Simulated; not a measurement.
input.yaml

```yaml
crystal:
  lattice:
    - [2.7486254586, 0.0, 0.0]
    - [-1.3743127293, 2.3803794726, 0.0]
    - [0.0, 0.0, 4.457935464]
  atoms:
    - { symbol: Ir, position: [0.3333333333, 0.6666666667, 0.25] }
    - { symbol: Ir, position: [0.6666666667, 0.3333333333, 0.75] }
hamiltonian:
  xc: pbe
  pseudopotentials:
    kind: paw_fr
    paw:
      Ir: "pseudopotentials/Ir.paw"
basis:
  ecutwfc: 420
  fft_grid_basis: typed
kpoints:
  mp_grid: { grid: [13, 13, 7], shift: [0, 0, 0] }
magnetization:
  noncollinear: true
  spin_orbit: true
scf:
  occupations: { method: fermi_dirac, width: 0.1 }
```

Terminal output

```
Engine: dft, x86_64-unknown-linux-gnu
Pseudopotentials: kind: paw_fr
Pseudopotential: Ir, paw_fr, valence charge 17, recommended cutoff 420 eV (normal) 
Functional definition: PBE
  parameter kappa = 0.804
  parameter beta = 0.06672455060314922
  exchange = pbe_x(kappa = kappa, mu = beta*pi^2/3)
  correlation = pbe_c(beta = beta)
non-collinear run that drives no moment, with spin-orbit: no starting moment large enough to seed its density (crystal.atoms[].spin), no starting occupations that ask for one, no magnetisation constraint and no magnetic field, so the semilocal B_xc is pinned to zero
Crystal: 2 atoms, lattice volume = 29.167 Å³
Basis set: ecut = 420 eV, 573 PW (Γ)
Bands: 42, of which v1, the nominal top of the filled ones, is band 34 counted from 1 (33 counted from 0)
Symmetry: 24 space group operations + 24 with time reversal
Magnetic group: BNS 194.264 (UNI 1494), of the structure as read, at distance tolerance 3.1e-5 Å
k-points: 84 of 1183
Projection manifold: j_resolved (fully-relativistic pseudo-atomic orbitals)
Non-local potential: Ir, projectors of the file, l = 0: 3, l = 1: 4, l = 2: 4, l = 3: 2
PAW form: soft (Blöchl's): semilocal exchange-correlation on the pseudo side does not see the compensation charge
PAW one-centre angular grid: Ir, 590 points (default); XC on 64 Gauss nodes
Initial density: superposition of atomic densities (chi_scale 0.1, normalization cell)
Initial wavefunctions: pseudopotential atomic-orbital guess
Functional: x = pbe(κ = 0.804, μ = 0.2195149727645171), c = pbe(β = 0.06672455060314922)
SCF iter   1: F=—  HF=-23934.378655 eV  |F-HF|=—  |Δ(HF+E_count)|=         —  Δρ=4.02e-2  dr2=4.17e-1  dr2_m=0.00e0 (ungated)  ethr=3.10e-3  |M|=0.00e0 ∫|m|=0.00e0 μB  |m|>n=0.0e0 m-floor=0.0e0 τ_xc=0.0e0  β_m=0.30  ⟨swp⟩=6.9  Hψ=7844  notcnv=0  defer=2
SCF iter   2: F=—  HF=-23934.306004 eV  |F-HF|=—  |Δ(HF+E_count)|=   7.27e-2  Δρ=2.91e-2  dr2=2.11e-1  dr2_m=0.00e0 (ungated)  ethr=1.23e-3  |M|=0.00e0 ∫|m|=0.00e0 μB  |m|>n=0.0e0 m-floor=0.0e0 τ_xc=0.0e0  β_m=0.65  ⟨swp⟩=1.8  Hψ=2200  notcnv=0  defer=16
SCF iter   3: F=—  HF=-23934.239694 eV  |F-HF|=—  |Δ(HF+E_count)|=   6.63e-2  Δρ=2.89e-3  dr2=1.04e-3  dr2_m=0.00e0 (ungated)  ethr=6.22e-4  |M|=0.00e0 ∫|m|=0.00e0 μB  |m|>n=0.0e0 m-floor=0.0e0 τ_xc=0.0e0  β_m=0.79  ⟨swp⟩=2.0  Hψ=2782  notcnv=0  defer=24
SCF iter   4: F=—  HF=-23934.240321 eV  |F-HF|=—  |Δ(HF+E_count)|=   6.26e-4  Δρ=7.97e-4  dr2=1.69e-4  dr2_m=0.00e0 (ungated)  ethr=3.05e-6  |M|=0.00e0 ∫|m|=0.00e0 μB  |m|>n=0.0e0 m-floor=0.0e0 τ_xc=0.0e0  β_m=0.76  ⟨swp⟩=2.0  Hψ=3117  notcnv=0  defer=24
SCF iter   5: F=—  HF=-23934.240270 eV  |F-HF|=—  |Δ(HF+E_count)|=   5.05e-5  Δρ=5.35e-5  dr2=5.78e-7  dr2_m=0.00e0 (ungated)  ethr=4.96e-7  |M|=0.00e0 ∫|m|=0.00e0 μB  |m|>n=0.0e0 m-floor=0.0e0 τ_xc=0.0e0  β_m=0.83  ⟨swp⟩=2.0  Hψ=2473  notcnv=0  defer=24
SCF iter   6: F=—  HF=-23934.240272 eV  |F-HF|=—  |Δ(HF+E_count)|=   1.88e-6  Δρ=7.02e-6  dr2=9.43e-9  dr2_m=0.00e0 (ungated)  ethr=2.94e-10  |M|=0.00e0 ∫|m|=0.00e0 μB  |m|>n=0.0e0 m-floor=0.0e0 τ_xc=0.0e0  β_m=0.77  ⟨swp⟩=3.0  Hψ=4102  notcnv=0
SCF iter   7: F=-23934.240272 eV  HF=-23934.240272 eV  |F-HF|=1.56e-10  |Δ(HF+E_count)|=   1.99e-9  Δρ=1.20e-6  dr2=2.74e-10  dr2_m=0.00e0 (ungated)  ethr=2.77e-11  |M|=0.00e0 ∫|m|=0.00e0 μB  |m|>n=0.0e0 m-floor=0.0e0 τ_xc=0.0e0  ⟨swp⟩=1.0  Hψ=4798  notcnv=0
SCF 1 converged in 7 iterations: F = -23934.240272 eV  dr2 = 2.74e-10
SCF converged after 7 iterations
Magnetization: |M| = 0.0000 μB,  M = (+0.0000, +0.0000, +0.0000) μB
Absolute magnetization: 0.0000 μB (∫|m|)
  site 0: m = (+0.0000, +0.0000, +0.0000) μB, |m| = 0.0000 μB  (R = 1.13 Å)
  site 1: m = (+0.0000, +0.0000, +0.0000) μB, |m| = 0.0000 μB  (R = 1.13 Å)
Free energy (F): -23934.240272 eV
Harris-Foulkes:  -23934.240272 eV  (|F-HF|=1.56e-10)
Internal energy: -23934.155629 eV  (E = F + TS)
E sigma→0 (E₀):  -23934.197951 eV
Entropy (-TS):   -0.084643 eV (-42.321 meV/atom)
Fermi energy:    25.052280 eV
--- Per-component energies (eV) ---
  E_band       = -201.148023
  E_kinetic    = 1243.408854
  E_local      = -2192.506556  (includes V_loc(G=0)·N_el)
  E_nonlocal   = 128.810811
  E_hartree    = 838.127846
  E_xc         = -535.095475
  E_vxc        = -599.298686  (∫ρ·V_xc dr)
  E_paw        = -18497.494897  (= ΣΔE_a)
  E_vpaw       = -457.819067  (= ΣTr[D̂ρ^β])
  E_aug_tail   = 0.000122  (compensation charges beyond the density's cutoff)
  E_ewald      = -4919.406334
  E_smearing   = -0.084643  (= −TS)
  E_closure    = 0.000000  (closes the sum)
  Σ components = -23934.240272   (vs F -23934.240272, Δ=0.00e0)
```

Run time: the run behind this (2 atoms in its input) took 15 s of wall time on one thread (processor not recorded). The program was a development build.
